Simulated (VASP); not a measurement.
# VASP inputs for RbCl (strained rocksalt)

INCAR

```
NBANDS = 15
NSW = 0
LWAVE = .FALSE.
SIGMA = 0.02
LREAL = .FALSE.
GGA = PE
EDIFF = 1E-7
IBRION = -1
ISIF = 2
LASPH = .TRUE.
ISMEAR = -1
NELM = 120
PREC = Accurate
ENCUT = 520
LCHARG = .FALSE.
```

KPOINTS

```
KPOINTS created by Atomic Simulation Environment
0
Gamma
6 6 6
0 0 0
```

KPOINTS_OPT

```
special points
6
Reciprocal
0.0000000000 0.0000000000 0.0000000000 1
0.5000000000 0.0000000000 0.5000000000 1
0.6250000000 0.2500000000 0.6250000000 1
0.3750000000 0.3750000000 0.7500000000 1
0.5000000000 0.5000000000 0.5000000000 1
0.5000000000 0.2500000000 0.7500000000 1
```

POSCAR

```
Rb Cl
 1.0000000000000000
     0.0000000000000000    3.1405221775999999    3.1405221775999999
     3.1405221775999999    0.0000000000000000    3.1405221775999999
     3.1405221775999999    3.1405221775999999    0.0000000000000000
 Rb  Cl
   1   1
Cartesian
  0.0000000000000000  0.0000000000000000  0.0000000000000000
  3.1405221775999999  3.1405221775999999  3.1405221775999999
```

VASP ran with the recommended PBE PAW datasets (16 valence electrons in the cell).

Predict the results.

gap between bands v and c 5.48 eV; least direct gap 5.48 eV; pressure 4.5 GPa.

Band v is the last that the valence electrons fill when counted band by band, and c is the next. Levels in eV from the top of v:

```
point    v−1      v     c   c+1
    Γ   0.00   0.00  5.48  8.05
    X  -0.08  -0.08  6.06  8.74
    K  -0.27  -0.26  6.98  9.18
    L  -0.48  -0.48  8.22  8.48
    W  -0.22  -0.22  7.84  7.84
```

Time and hardware: the PBE single point behind this (2 atoms in its input) needed 22 s (wall time) on one MPI rank of Intel Xeon Platinum 8488C. Launch command: `mpirun -np 1 vasp_std`. The host was shared, so the time is rough.
